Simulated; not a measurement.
The computed numbers are results of PBE, scalar-relativistic (no spin polarisation) in a plane-wave PAW code at 420 eV, 12×12×6 k-mesh, Gaussian smearing of 0.05 eV; PAW files: the program's generated set soft_2.

A compound XO has these computed properties.

* Space group: P6_3/mmc (No. 194)
* Conventional cell: a = 3.434 Å, b = 3.434 Å, c = 5.959 Å, α = 90.00°, β = 90.00°, γ = 120.00°
* Volume: 15.21 Å³/atom
* Band gap: zero (metallic)
* Density of states at the Fermi level: about 0.2 states/(eV·atom)
* Bader charges: X 0.90; O -0.90 e
* Formation energy from the elements (0 K, uncorrected): -0.06 eV/atom
* Bulk modulus (Birch–Murnaghan): 105 GPa
* Pressure derivative B0′: 4.9

Sites: X on 2a, O on 2c.

Problem. Which element is X?
A. Pb
B. Au
C. Hg
D. Tl

Solution. C. X is Hg, so the compound is HgO.

This is a trial structure; measured cells of the compound in the Crystallography Open Database are in space groups Imm2, Pnma.

These numbers lack spin–orbit coupling.

Wall times with 4 atoms in the input, where recorded: PBE fixed-volume relaxation (7 runs), 9.3 to 15 s each; PBE single point, 26 s. They ran on 2 threads of Arm Neoverse V2. This isn't a like-for-like benchmark. The hosts were shared, and the program was a development build.
